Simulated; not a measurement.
# YbPd (CsCl type): zero-pressure volume and bulk modulus with PBE + D3(BJ)-ATM

Aim: take the cell of YbPd (CsCl type) to zero pressure with PBE + D3(BJ)-ATM, then fit an equation of state.

Method: DFT PBE + D3(BJ)-ATM, scalar-relativistic, plane waves, PAW.

1 further run of the same task is left out (it didn't finish).

### Step 1. Starting point

Symmetry: Pm-3m, No. 221, cubic system. Conventional cell: a = 3.447 Å, b = 3.447 Å, c = 3.447 Å, α = 90.00°, β = 90.00°, γ = 90.00°. Yb (site symmetry m-3m) is surrounded by 8 Pd at 2.99 Å. Pd (site symmetry m-3m) is surrounded by 8 Yb at 2.99 Å.

As a file:

```xyz
2
Lattice="3.4470 0.0000 0.0000 0.0000 3.4470 0.0000 0.0000 0.0000 3.4470" Properties=species:S:1:pos:R:3 pbc="T T T"
Yb    0.0000    0.0000    0.0000
Pd    1.7235    1.7235    1.7235
```

At PBE, an earlier run found 3.93 GPa for this cell of 20.478 Å³/atom (8×8×8 mesh), metallic. The cell is compressed at this level.

### Step 2. At the given cell

input.yaml

```yaml
crystal:
  lattice:
    - [3.4470001228, 0.0, 0.0]
    - [0.0, 3.4470001228, 0.0]
    - [0.0, 0.0, 3.4470001228]
  atoms:
    - { symbol: Yb, position: [0.0, 0.0, 0.0] }
    - { symbol: Pd, position: [0.5, 0.5, 0.5] }
basis:
  ecutwfc: 420
  ecutrho_ratio: 4
kpoints:
  mp_grid: { grid: [8, 8, 8] }
hamiltonian:
  xc: pbe
  dispersion: d3bjatm
scf:
  occupations: { method: gaussian, width: 0.05 }
output:
  forces: true
  stress: true
  eigenvalues: true
```

Started as:

```bash
$ dft run input.yaml --threads 4 --pin off --max-ram 6144MiB --backend cpu --events-out ev --progress --plain --runs-dir out
```

The program printed (excerpt; [...] marks lines left out):

```text
Warning: RAYON_NUM_THREADS=4 ignored (pool sized by the plan → 4); use --threads N
[...]
Pseudopotentials: kind: paw
Pseudopotential: Yb, paw, valence charge 24, recommended cutoff 420 eV (normal), Yb.paw
Pseudopotential: Pd, paw, valence charge 18, recommended cutoff 420 eV (normal), Pd.paw
Functional definition: PBE
[...]
Crystal: 2 atoms, lattice volume = 40.957 Å³
Basis set: ecut = 420 eV, 799 PW (Γ), exchange–correlation on 48×48×48 points (8 copies of the dense FFT grid, shifted against one another)
Bands: 26, of which v1, the nominal top of the filled ones, is band 21 counted from 1 (20 counted from 0)
Symmetry: 48 space group operations
Space group: Pm-3m (ITA 221), of the structure as read, at distance tolerance 3.4e-5 Å
k-points: 35 of 512
[...]
SCF iter   1: F=—  HF=-20770.275388 eV  |F-HF|=—  |Δ(HF+E_count)|=         —  Δρ=2.67e-2  dr2=2.96e-1  ethr=1.77e-3  ⟨swp⟩=5.8  Hψ=4048  notcnv=0
[...]
SCF iter   9: F=-20770.251113 eV  HF=-20770.251113 eV  |F-HF|=7.39e-9  |Δ(HF+E_count)|=   1.40e-8  Δρ=3.67e-6  dr2=5.39e-9  ethr=2.38e-10  ⟨swp⟩=8.8  Hψ=4279  notcnv=0
[...]
SCF converged after 9 iterations
Free energy (F): -20770.251113 eV
[...]
E sigma→0 (E₀):  -20770.246830 eV
Entropy (-TS):   -0.008565 eV (-4.283 meV/atom)
Fermi energy:    16.671751 eV
[...]
--- Forces (eV/Å), atoms counted from 1 ---
  atom   1  Yb    -0.00000000    -0.00000000    -0.00000000
  atom   2  Pd     0.00000000     0.00000000     0.00000000
[...]
--- Stress (GPa, compression-positive) ---
        0.597866       0.000000       0.000000
        0.000000       0.597866       0.000000
        0.000000       0.000000       0.597866
  P = ⅓ Tr σ = 0.5979 GPa (5.979 kbar)
--- Band table (eV; the first three rows and the last of 35) ---
  k-point 0: bands = ["-67.5790", "-34.4622", "-33.3139", "-33.3139", "-33.3139", "-6.6396", "-6.6396", "-6.6396", "10.5068", "12.7887", "12.7887", "14.3413", "14.3413", "14.3413", "16.4679", "16.4679", "16.4679", "16.4899", "16.4899", "16.4899", "16.5217", "19.5251", "19.5251", [...]
[...]
```

Wall time 0.68 s (4 threads of Arm Neoverse V2, shared host); peak memory 0.35 GiB.

Result: volume 20.478 Å³/atom, pressure 0.60 GPa, a metal on this mesh.

### Step 3. Stepping to 20.560 Å³/atom

input.yaml, as its differences from that of step 2:

```diff
@@ -2,5 +2,5 @@
   lattice:
-    - [3.4470001228, 0.0, 0.0]
-    - [0.0, 3.4470001228, 0.0]
-    - [0.0, 0.0, 3.4470001228]
+    - [3.4515900085, 0.0, 0.0]
+    - [0.0, 3.4515900085, 0.0]
+    - [0.0, 0.0, 3.4515900085]
   atoms:
```

Started as:

```bash
$ dft run input.yaml --threads 4 --pin off --max-ram 6144MiB --backend cpu --events-out ev --progress --plain --runs-dir out
```

The program printed (excerpt; [...] marks lines left out):

```text
Warning: RAYON_NUM_THREADS=4 ignored (pool sized by the plan → 4); use --threads N
[...]
[... 4 set-up lines as earlier in the session ...]
[...]
Crystal: 2 atoms, lattice volume = 41.120 Å³
Basis set: ecut = 420 eV, 799 PW (Γ), exchange–correlation on 48×48×48 points (8 copies of the dense FFT grid, shifted against one another)
Bands: 26, of which v1, the nominal top of the filled ones, is band 21 counted from 1 (20 counted from 0)
[... 1 set-up line as earlier in the session ...]
Space group: Pm-3m (ITA 221), of the structure as read, at distance tolerance 3.5e-5 Å
k-points: 35 of 512
[...]
SCF iter   1: F=—  HF=-20770.275907 eV  |F-HF|=—  |Δ(HF+E_count)|=         —  Δρ=2.68e-2  dr2=2.99e-1  ethr=1.77e-3  ⟨swp⟩=5.8  Hψ=4016  notcnv=0
[...]
SCF iter   9: F=-20770.251570 eV  HF=-20770.251570 eV  |F-HF|=1.29e-8  |Δ(HF+E_count)|=   4.48e-8  Δρ=4.04e-6  dr2=6.39e-9  ethr=2.38e-10  ⟨swp⟩=3.9  Hψ=3884  notcnv=0
[...]
SCF converged after 9 iterations
Free energy (F): -20770.251570 eV
[...]
E sigma→0 (E₀):  -20770.247226 eV
Entropy (-TS):   -0.008688 eV (-4.344 meV/atom)
Fermi energy:    16.591656 eV
[...]
--- Forces (eV/Å), atoms counted from 1 ---
  atom   1  Yb    -0.00000000     0.00000000     0.00000000
  atom   2  Pd     0.00000000    -0.00000000     0.00000000
[...]
--- Stress (GPa, compression-positive) ---
        0.285574       0.000000       0.000000
        0.000000       0.285574       0.000000
        0.000000       0.000000       0.285574
  P = ⅓ Tr σ = 0.2856 GPa (2.856 kbar)
--- Band table (eV; the first three rows and the last of 35) ---
  k-point 0: bands = ["-67.6479", "-34.5440", "-33.3828", "-33.3828", "-33.3828", "-6.7229", "-6.7229", "-6.7229", "10.4430", "12.7303", "12.7303", "14.2722", "14.2722", "14.2722", "16.3896", "16.3896", "16.3896", "16.4115", "16.4115", "16.4115", "16.4427", "19.4427", "19.4427", [...]
[...]
```

It took 0.74 s on 4 threads of Arm Neoverse V2, shared host; peak memory 0.35 GiB.

Result: volume 20.560 Å³/atom, pressure 0.29 GPa, a metal on this mesh.

### Step 4. Stepping to 20.637 Å³/atom

input.yaml, as its differences from that of step 3:

```diff
@@ -2,5 +2,5 @@
   lattice:
-    - [3.4515900085, 0.0, 0.0]
-    - [0.0, 3.4515900085, 0.0]
-    - [0.0, 0.0, 3.4515900085]
+    - [3.4558660971, 0.0, 0.0]
+    - [0.0, 3.4558660971, 0.0]
+    - [0.0, 0.0, 3.4558660971]
   atoms:
```

Started as:

```bash
$ dft run input.yaml --threads 4 --pin off --max-ram 6144MiB --backend cpu --events-out ev --progress --plain --runs-dir out
```

The program printed (excerpt; [...] marks lines left out):

```text
Warning: RAYON_NUM_THREADS=4 ignored (pool sized by the plan → 4); use --threads N
[...]
[... 4 set-up lines as earlier in the session ...]
[...]
Crystal: 2 atoms, lattice volume = 41.273 Å³
Basis set: ecut = 420 eV, 799 PW (Γ), exchange–correlation on 48×48×48 points (8 copies of the dense FFT grid, shifted against one another)
Bands: 26, of which v1, the nominal top of the filled ones, is band 21 counted from 1 (20 counted from 0)
[... 2 set-up lines as earlier in the session ...]
k-points: 35 of 512
[...]
SCF iter   1: F=—  HF=-20770.276234 eV  |F-HF|=—  |Δ(HF+E_count)|=         —  Δρ=2.69e-2  dr2=3.03e-1  ethr=1.77e-3  ⟨swp⟩=5.8  Hψ=4009  notcnv=0
[...]
SCF iter   8: F=-20770.251716 eV  HF=-20770.251716 eV  |F-HF|=3.57e-8  |Δ(HF+E_count)|=   1.61e-7  Δρ=1.41e-5  dr2=7.04e-8  ethr=2.38e-10  ⟨swp⟩=8.2  Hψ=4847  notcnv=0
the search or the solves at the SCF's close seem to have found levels that the self-consistency loop had missed (the run counts 1). By its estimate they hold under 1e-12 electrons; where the run keeps them, the occupations were computed again with them
[...]
SCF converged after 8 iterations
Free energy (F): -20770.251716 eV
[...]
E sigma→0 (E₀):  -20770.247320 eV
Entropy (-TS):   -0.008792 eV (-4.396 meV/atom)
Fermi energy:    16.517341 eV
[...]
--- Forces (eV/Å), atoms counted from 1 ---
  atom   1  Yb    -0.00000000     0.00000000     0.00000000
  atom   2  Pd     0.00000000    -0.00000000    -0.00000000
[...]
--- Stress (GPa, compression-positive) ---
        0.000545       0.000000       0.000000
        0.000000       0.000545       0.000000
        0.000000       0.000000       0.000545
  P = ⅓ Tr σ = 0.0005 GPa (0.005 kbar)
--- Band table (eV; the first three rows and the last of 35) ---
[... band rows left out ...]
[...]
```

It took 0.77 s on 4 threads of Arm Neoverse V2, shared host; peak memory 0.35 GiB.

This gives: volume 20.637 Å³/atom, pressure 0.00 GPa, a metal on this mesh.

### Step 5. Volume × 0.98 of the new zero

input.yaml, as its differences from that of step 4:

```diff
@@ -2,5 +2,5 @@
   lattice:
-    - [3.4558660971, 0.0, 0.0]
-    - [0.0, 3.4558660971, 0.0]
-    - [0.0, 0.0, 3.4558660971]
+    - [3.432671666, 0.0, 0.0]
+    - [0.0, 3.432671666, 0.0]
+    - [0.0, 0.0, 3.432671666]
   atoms:
```

Started as:

```bash
$ dft run input.yaml --threads 4 --pin off --max-ram 6144MiB --backend cpu --events-out ev --progress --plain --runs-dir out
```

The program printed (excerpt; [...] marks lines left out):

```text
Warning: RAYON_NUM_THREADS=4 ignored (pool sized by the plan → 4); use --threads N
[...]
[... 4 set-up lines as earlier in the session ...]
[...]
Crystal: 2 atoms, lattice volume = 40.448 Å³
Basis set: ecut = 420 eV, 751 PW (Γ), exchange–correlation on 48×48×48 points (8 copies of the dense FFT grid, shifted against one another)
Bands: 26, of which v1, the nominal top of the filled ones, is band 21 counted from 1 (20 counted from 0)
[... 2 set-up lines as earlier in the session ...]
k-points: 35 of 512
[...]
SCF iter   1: F=—  HF=-20770.270437 eV  |F-HF|=—  |Δ(HF+E_count)|=         —  Δρ=2.63e-2  dr2=2.83e-1  ethr=1.77e-3  ⟨swp⟩=5.8  Hψ=4042  notcnv=0
[...]
SCF iter   8: F=-20770.247628 eV  HF=-20770.247628 eV  |F-HF|=2.97e-8  |Δ(HF+E_count)|=   2.36e-7  Δρ=1.26e-5  dr2=5.47e-8  ethr=2.38e-10  ⟨swp⟩=8.4  Hψ=5151  notcnv=0
[...]
SCF converged after 8 iterations
Free energy (F): -20770.247628 eV
[...]
E sigma→0 (E₀):  -20770.243559 eV
Entropy (-TS):   -0.008138 eV (-4.069 meV/atom)
Fermi energy:    16.924677 eV
[...]
--- Forces (eV/Å), atoms counted from 1 ---
  atom   1  Yb    -0.00000000     0.00000000    -0.00000000
  atom   2  Pd     0.00000000    -0.00000000    -0.00000000
[...]
--- Stress (GPa, compression-positive) ---
        1.612703      -0.000000       0.000000
        0.000000       1.612703       0.000000
        0.000000       0.000000       1.612703
  P = ⅓ Tr σ = 1.6127 GPa (16.127 kbar)
--- Band table (eV; the first three rows and the last of 35) ---
  k-point 0: bands = ["-67.3613", "-34.2043", "-33.0963", "-33.0963", "-33.0963", "-6.3771", "-6.3771", "-6.3771", "10.7088", "12.9729", "12.9729", "14.5592", "14.5592", "14.5592", "16.7152", "16.7152", "16.7152", "16.7376", "16.7376", "16.7376", "16.7709", "19.7850", "19.7850", [...]
[...]
```

Run time: 0.66 s. Hardware: 4 threads of Arm Neoverse V2, shared host; peak memory 0.34 GiB.

Read off: volume 20.224 Å³/atom, pressure 1.61 GPa, metallic.

### Step 6. Volume × 1.02 of the new zero

input.yaml, as its differences from that of step 5:

```diff
@@ -2,5 +2,5 @@
   lattice:
-    - [3.432671666, 0.0, 0.0]
-    - [0.0, 3.432671666, 0.0]
-    - [0.0, 0.0, 3.432671666]
+    - [3.4787532945, 0.0, 0.0]
+    - [0.0, 3.4787532945, 0.0]
+    - [0.0, 0.0, 3.4787532945]
   atoms:
```

Started as:

```bash
$ dft run input.yaml --threads 4 --pin off --max-ram 6144MiB --backend cpu --events-out ev --progress --plain --runs-dir out
```

The program printed (excerpt; [...] marks lines left out):

```text
Warning: RAYON_NUM_THREADS=4 ignored (pool sized by the plan → 4); use --threads N
[...]
[... 4 set-up lines as earlier in the session ...]
[...]
Crystal: 2 atoms, lattice volume = 42.099 Å³
Basis set: ecut = 420 eV, 799 PW (Γ), exchange–correlation on 48×48×48 points (8 copies of the dense FFT grid, shifted against one another)
Bands: 26, of which v1, the nominal top of the filled ones, is band 21 counted from 1 (20 counted from 0)
[... 2 set-up lines as earlier in the session ...]
k-points: 35 of 512
[...]
SCF iter   1: F=—  HF=-20770.273552 eV  |F-HF|=—  |Δ(HF+E_count)|=         —  Δρ=2.74e-2  dr2=3.20e-1  ethr=1.77e-3  ⟨swp⟩=5.9  Hψ=4120  notcnv=0
[...]
SCF iter   9: F=-20770.247935 eV  HF=-20770.247935 eV  |F-HF|=3.46e-9  |Δ(HF+E_count)|=   6.65e-8  Δρ=3.79e-6  dr2=3.45e-9  ethr=2.38e-10  ⟨swp⟩=5.6  Hψ=3968  notcnv=0
[...]
SCF converged after 9 iterations
Free energy (F): -20770.247935 eV
[...]
E sigma→0 (E₀):  -20770.243296 eV
Entropy (-TS):   -0.009279 eV (-4.639 meV/atom)
Fermi energy:    16.126253 eV
[...]
--- Forces (eV/Å), atoms counted from 1 ---
  atom   1  Yb    -0.00000000     0.00000000     0.00000000
  atom   2  Pd     0.00000000    -0.00000000    -0.00000000
[...]
--- Stress (GPa, compression-positive) ---
       -1.441866       0.000000       0.000000
       -0.000000      -1.441866       0.000000
        0.000000       0.000000      -1.441866
  P = ⅓ Tr σ = -1.4419 GPa (-14.419 kbar)
--- Band table (eV; the first three rows and the last of 35) ---
  k-point 0: bands = ["-68.0487", "-35.0200", "-33.7835", "-33.7835", "-33.7835", "-7.2074", "-7.2074", "-7.2074", "10.0732", "12.3902", "12.3902", "13.8707", "13.8707", "13.8707", "15.9341", "15.9341", "15.9341", "15.9551", "15.9551", "15.9551", "15.9837", "18.9636", "18.9636", [...]
[...]
```

Run time: 0.72 s. Hardware: 4 threads of Arm Neoverse V2, shared host; peak memory 0.34 GiB.

Read off: volume 21.049 Å³/atom, pressure -1.44 GPa, no gap.

### Step 7. Volume × 0.96 of the new zero

input.yaml, as its differences from that of step 6:

```diff
@@ -2,5 +2,5 @@
   lattice:
-    - [3.4787532945, 0.0, 0.0]
-    - [0.0, 3.4787532945, 0.0]
-    - [0.0, 0.0, 3.4787532945]
+    - [3.4091594784, 0.0, 0.0]
+    - [0.0, 3.4091594784, 0.0]
+    - [0.0, 0.0, 3.4091594784]
   atoms:
```

Started as:

```bash
$ dft run input.yaml --threads 4 --pin off --max-ram 6144MiB --backend cpu --events-out ev --progress --plain --runs-dir out
```

The program printed (excerpt; [...] marks lines left out):

```text
Warning: RAYON_NUM_THREADS=4 ignored (pool sized by the plan → 4); use --threads N
[...]
[... 4 set-up lines as earlier in the session ...]
[...]
Crystal: 2 atoms, lattice volume = 39.623 Å³
Basis set: ecut = 420 eV, 751 PW (Γ), exchange–correlation on 48×48×48 points (8 copies of the dense FFT grid, shifted against one another)
Bands: 26, of which v1, the nominal top of the filled ones, is band 21 counted from 1 (20 counted from 0)
[... 2 set-up lines as earlier in the session ...]
k-points: 35 of 512
[...]
SCF iter   1: F=—  HF=-20770.255306 eV  |F-HF|=—  |Δ(HF+E_count)|=         —  Δρ=2.53e-2  dr2=2.55e-1  ethr=1.77e-3  ⟨swp⟩=5.8  Hψ=4054  notcnv=0
[...]
SCF iter   8: F=-20770.234757 eV  HF=-20770.234757 eV  |F-HF|=1.61e-8  |Δ(HF+E_count)|=   3.70e-7  Δρ=1.06e-5  dr2=3.86e-8  ethr=2.38e-10  ⟨swp⟩=6.5  Hψ=4470  notcnv=0
[...]
SCF converged after 8 iterations
Free energy (F): -20770.234757 eV
[...]
E sigma→0 (E₀):  -20770.231068 eV
Entropy (-TS):   -0.007378 eV (-3.689 meV/atom)
Fermi energy:    17.350229 eV
[...]
--- Forces (eV/Å), atoms counted from 1 ---
  atom   1  Yb    -0.00000000     0.00000000     0.00000000
  atom   2  Pd     0.00000000     0.00000000     0.00000000
[...]
--- Stress (GPa, compression-positive) ---
        3.422065       0.000000       0.000000
        0.000000       3.422065       0.000000
        0.000000       0.000000       3.422065
  P = ⅓ Tr σ = 3.4221 GPa (34.221 kbar)
--- Band table (eV; the first three rows and the last of 35) ---
  k-point 0: bands = ["-66.9959", "-33.7718", "-32.7312", "-32.7312", "-32.7312", "-5.9370", "-5.9370", "-5.9370", "11.0487", "13.2811", "13.2811", "14.9246", "14.9246", "14.9246", "17.1307", "17.1307", "17.1307", "17.1539", "17.1539", "17.1539", "17.1898", "20.2208", "20.2208", [...]
[...]
```

Wall time 0.7 s (4 threads of Arm Neoverse V2, shared host); peak memory 0.34 GiB.

Read off: volume 19.811 Å³/atom, pressure 3.42 GPa, metallic.

### Step 8. Volume × 1.04 of the new zero

input.yaml, as its differences from that of step 7:

```diff
@@ -2,5 +2,5 @@
   lattice:
-    - [3.4091594784, 0.0, 0.0]
-    - [0.0, 3.4091594784, 0.0]
-    - [0.0, 0.0, 3.4091594784]
+    - [3.5013432346, 0.0, 0.0]
+    - [0.0, 3.5013432346, 0.0]
+    - [0.0, 0.0, 3.5013432346]
   atoms:
```

Started as:

```bash
$ dft run input.yaml --threads 4 --pin off --max-ram 6144MiB --backend cpu --events-out ev --progress --plain --runs-dir out
```

The program printed (excerpt; [...] marks lines left out):

```text
Warning: RAYON_NUM_THREADS=4 ignored (pool sized by the plan → 4); use --threads N
[...]
[... 4 set-up lines as earlier in the session ...]
[...]
Crystal: 2 atoms, lattice volume = 42.924 Å³
Basis set: ecut = 420 eV, 847 PW (Γ), exchange–correlation on 48×48×48 points (8 copies of the dense FFT grid, shifted against one another)
Bands: 26, of which v1, the nominal top of the filled ones, is band 21 counted from 1 (20 counted from 0)
[... 2 set-up lines as earlier in the session ...]
k-points: 35 of 512
[...]
SCF iter   1: F=—  HF=-20770.264319 eV  |F-HF|=—  |Δ(HF+E_count)|=         —  Δρ=2.78e-2  dr2=3.36e-1  ethr=1.77e-3  ⟨swp⟩=5.9  Hψ=4044  notcnv=0
[...]
SCF iter   8: F=-20770.237099 eV  HF=-20770.237099 eV  |F-HF|=9.27e-9  |Δ(HF+E_count)|=   1.35e-7  Δρ=7.79e-6  dr2=2.10e-8  ethr=2.38e-10  ⟨swp⟩=4.3  Hψ=4461  notcnv=0
[...]
SCF converged after 8 iterations
Free energy (F): -20770.237099 eV
[...]
E sigma→0 (E₀):  -20770.232252 eV
Entropy (-TS):   -0.009694 eV (-4.847 meV/atom)
Fermi energy:    15.749289 eV
[...]
--- Forces (eV/Å), atoms counted from 1 ---
  atom   1  Yb    -0.00000000     0.00000000     0.00000000
  atom   2  Pd     0.00000000     0.00000000    -0.00000000
[...]
--- Stress (GPa, compression-positive) ---
       -2.741114       0.000000       0.000000
        0.000000      -2.741114       0.000000
        0.000000       0.000000      -2.741114
  P = ⅓ Tr σ = -2.7411 GPa (-27.411 kbar)
--- Band table (eV; the first three rows and the last of 35) ---
  k-point 0: bands = ["-68.3728", "-35.4065", "-34.1076", "-34.1076", "-34.1076", "-7.6004", "-7.6004", "-7.6004", "9.7758", "12.1145", "12.1145", "13.5458", "13.5458", "13.5458", "15.5646", "15.5646", "15.5646", "15.5849", "15.5849", "15.5849", "15.6116", "18.5759", "18.5759", "22.9856", [...]
[...]
```

Run time: 0.73 s. Hardware: 4 threads of Arm Neoverse V2, shared host; peak memory 0.35 GiB.

This gives: volume 21.462 Å³/atom, pressure -2.74 GPa, a metal on this mesh.

### Step 9. Energy and pressure against volume

Energies have the smearing extrapolated to zero and count from the lowest point.

```tsv
volume (Å³/atom)	energy (meV/atom)	pressure (GPa)
19.811	8.13	3.42
20.224	1.88	1.61
20.637	0.00	0.00
21.049	2.01	-1.44
21.462	7.53	-2.74
```

volume (Å³/atom), energy (meV/atom) and a bar:
```
    19.81        8.1 ##############################
    20.22        1.9 #######
    20.64        0.0 
    21.05        2.0 #######
    21.46        7.5 ############################
```

### Step 10. Summary of results

```
         quantity           value
               V0  20.622 Å³/atom
               B0          76 GPa
  gap on the mesh    none (metal)
dispersion energy   -453 meV/atom
      time in all             5 s
```

PBE + D3(BJ)-ATM puts the minimum at 20.62 Å³/atom, +0.7 % from the cell given, which stood at 3.9 GPa under PBE, with a bulk modulus of 76 GPa. Spin polarisation wasn't allowed in this run. No U acts on the 4f shell, so its levels can lie too near the Fermi level. Spin–orbit coupling is left out, though the cell holds Yb; it splits the 4f levels.
